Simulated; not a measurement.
Computed with an electronic-structure code, DFT PBE, scalar-relativistic, plane waves, PAW. All cells share a 420 eV cutoff and Γ-centred k meshes spaced about 0.3 Å⁻¹ or finer (0.25 for metals, 2π included). No spin polarisation.

Relaxed structures of Ge2Bi2O, with energies over the first row. Coordination counts Bi or Ge atoms around O (for each partner element, those within 1.25 times its shortest distance or 1.15 times the sum of covalent radii, where it is the nearest in units of that sum or under 1.3).

| # | form | sites | V (Å³/atom) | coordination | ΔE (meV/atom) |
| --- | --- | --- | --- | --- | --- |
| 1 | P-3m1 | Ge 2c; Bi 2d; O 1a | 30.6 | O 2 | 0 |
| 2 | Cmc2_1 | Ge 8b; Bi 8b; O 4a | 29.4 | O 2 | 12 |
| 3 | Cmmm | Ge 4i; Bi 4j; O 2a | 25.7 | O 2 | 39 |

A further structure, relaxed alike:

```cif
data_structure
_symmetry_space_group_name_H-M 'P 1'
_symmetry_Int_Tables_number 1
_cell_length_a 6.9344
_cell_length_b 6.9344
_cell_length_c 6.9344
_cell_angle_alpha 153.712
_cell_angle_beta 127.583
_cell_angle_gamma 59.570
_cell_volume 116.26
loop_
_atom_site_label
_atom_site_type_symbol
_atom_site_fract_x
_atom_site_fract_y
_atom_site_fract_z
_atom_site_occupancy
Ge1 Ge 0.37508 0.87508 0.50000 1
Ge2 Ge 0.62492 0.12492 0.50000 1
Bi1 Bi 0.86901 0.86901 0.00000 1
Bi2 Bi 0.13099 0.13099 0.00000 1
O1 O 0.50000 0.50000 0.00000 1
```

Question: Where does it fall in the ranking, and at what energy?

Answer: It is the highest, 121 meV/atom above row 1, with space group Immm (No. 71) and 23.3 Å³/atom. Counting Bi or Ge atoms around O, this cell has O 4 and row 1 has O 2. Around Ge lie 2 O at 2.18 Å, 3 Ge at 3.01–3.15 Å, 2 Bi at 3.06 Å and 2 Bi at 3.33 Å; Bi has 2 Ge at 3.06 Å, 3 Bi at 3.15 Å, 2 Ge at 3.33 Å and 4 O at 3.79 Å; O is surrounded by 4 Ge at 2.18 Å, 2 O at 3.15 Å and 8 Bi at 3.79 Å.

The k mesh leaves some 4 meV/atom of noise in the energy of each metallic cell. No dispersion correction is applied, so the spacing and binding between layers, chains or molecules are poorly described (P-3m1, Cmmm), and this can change margins and order among such cells. These runs have no spin–orbit coupling, which can matter for Bi. Row 1 has imaginary phonons (to 83i cm⁻¹), so it is a saddle point at this level. Other cells relaxed within their symmetry can be saddle points.

Wall-clock times, where recorded: PBE cell relaxation (4 runs, 5 to 10 atoms), 2.3 to 17 min each on one thread; PBE phonon run, 9.5 min on 3 threads. They ran on Arm Neoverse V1. Launch command of the longest: `dft run input.yaml --threads 1 --pin off --max-ram 2560MiB --backend cpu --events-out ev --progress --plain --runs-dir out`. Each time covers all that its run computed. The hosts were shared, so the times are rough. The program was a development build.
